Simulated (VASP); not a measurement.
CeO: single point with PBE+U

CeO:

```
Ce O
1.0
     0.00000    1.42242    7.86078
    -2.46371    0.00000    0.00000
     0.00000   -1.42242    3.93039
Ce O
2 2
Direct
  0.50000 0.00000 0.50000
  0.00000 0.50000 0.50000
  0.00000 0.00000 0.00000
  0.50000 0.50000 0.00000
```

The cell comes from a database or a generator and needn't be the stable form of this composition.

| Quantity | Value |
| --- | --- |
| Program | VASP 6.6.1 |
| Task | single point |
| Functional | PBE |
| Potentials or basis | VASP PAW PBE potentials, release 64 (Ce, O) |
| Cutoff | 520 eV |
| k mesh | 7 × 11 × 12 |
| Occupations | fermi-dirac, width 0.05 eV |
| Spin | collinear spin, antiferromagnetic start |
| Starting moments | [1.0, -1.0, 0.0, 0.0] μB |
| Hubbard terms | Ce f U = 5 eV |
| Supercell matrix | [1, 1, 0, -1, 1, 0, 0, 0, 1] |
| Further INCAR settings | ALGO = Normal; EDIFF = 1e-06; NBANDS = 30 |

The pressure is 161.7 GPa. The band gap on the k mesh is none (metal or under the smearing width), the net moment is 0.00 μB per cell and the valence electrons inside the program's atomic spheres are Ce 11.48; O 5.03.

Stress tensor (GPa, compression positive):
```
259.79   0.00   0.00
  0.00 253.73  -0.21
  0.00  -0.21 -28.42
```

Levels at points of the mesh, in eV from the Fermi level:
Spin up:
```csv
k point,band 15,band 16,band 17,band 18,band 19,band 20,band 21,band 22
"(0.00, 0.00, 0.00)",-1.57,-1.44,-1.41,-0.55,-0.55,1.04,1.08,1.31
"(0.00, 0.00, 0.50)",-2.36,-2.00,-0.76,-0.76,0.73,1.24,1.37,1.61
```
Spin down:
| k point | band 14 | band 15 | band 16 | band 17 | band 18 | band 19 | band 20 | band 21 | band 22 | band 23 |
| --- | --- | --- | --- | --- | --- | --- | --- | --- | --- | --- |
| (0.00, 0.00, 0.00) | -2.95 | -1.57 | -1.44 | -1.41 | -0.55 | -0.55 | 1.04 | 1.08 | 1.31 | 1.73 |
| (0.00, 0.00, 0.50) | -3.88 | -2.36 | -2.00 | -0.76 | -0.76 | 0.73 | 1.24 | 1.37 | 1.61 | 1.67 |

Eigenvalues of the final occupation matrices:
```csv
site,spin,trace,eigenvalues
site 1 f,1,0.71,0.04 0.04 0.04 0.08 0.08 0.10 0.33
site 1 f,2,0.71,0.04 0.04 0.04 0.08 0.08 0.10 0.33
site 2 f,1,0.71,0.04 0.04 0.04 0.08 0.08 0.10 0.33
site 2 f,2,0.71,0.04 0.04 0.04 0.08 0.08 0.10 0.33
```

Run time: 7.5 min on 1 thread of Intel(R) Xeon(R) 6975P-C (Granite Rapids), on a shared host, peak memory 0.59 GiB.

Caveat: the magnetic or orbital state may not be the lowest; the pressure on the cell as given is tens of GPa; spin-orbit coupling is left out, which moves the levels of the heavy elements. The state reached can hang on the start; a lower one may exist.
